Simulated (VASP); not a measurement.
Wanted: the native input for a VASP 6.6.1 run.

```
Task                   : single point
Functional             : PBEsol
Potentials or basis    : VASP PAW PBE potentials, release 64 (Th, Sb)
Cutoff                 : 520 eV
k mesh                 : 12 × 12 × 12
Occupations            : gaussian, width 0.15 eV
Spin                   : no spin polarisation
Dipole correction      : no
Further INCAR settings : ALGO = Fast; EDIFF = 1e-07; NBANDS = 16
```

The structure of ThSb lies in POSCAR:

```
ThSb
1.0
    0.0000000000      3.1209816322      3.1209816322
    3.1209816322      0.0000000000      3.1209816322
    3.1209816322      3.1209816322      0.0000000000
Th Sb
1 1
Direct
    0.4935472305      0.5064527695      0.5064527695
    0.0122970253     -0.0122970253     -0.0122970253
```

The cell comes from a database or a generator and needn't be the stable form of this composition.

The cell isn't the ideal one: mode 4 frozen in at -0.077 Å, equal normal strain along x, y and z -0.0083.

One way to write it, as run:

INCAR

```
SYSTEM = ThSb
PREC = Accurate
ENCUT = 520
EDIFF = 1E-7
ISMEAR = 0
SIGMA = 0.15
LREAL = .False.
LASPH = .True.
NELM = 100
ALGO = Fast
ISIF = 2
LWAVE = .False.
LCHARG = .False.
GGA = PS
NBANDS = 16
```

KPOINTS

```
regular mesh
0
Gamma
  12 12 12
  0 0 0
```

Potentials or basis: VASP PAW PBE potentials, release 64 (Th, Sb).

Command:

```sh
$ cat potpaw_PBE.64/Th/POTCAR potpaw_PBE.64/Sb/POTCAR > POTCAR
$ mpirun -np 1 vasp_std > vasp.out
```

It gave:

```
Pressure               : 2.9 GPa
Largest force          : 1.011 eV/Å
Band gap on the k mesh : none (metal or under the smearing width)
```

Caveat: the PAW data sets were made with another functional, which shifts forces and pressure a little; spin-orbit coupling is left out, which moves the levels of the heavy elements.

Run time: 5.6 min on 1 thread of Intel(R) Xeon(R) Platinum 8488C (Sapphire Rapids) (shared host), peak memory 0.37 GiB.
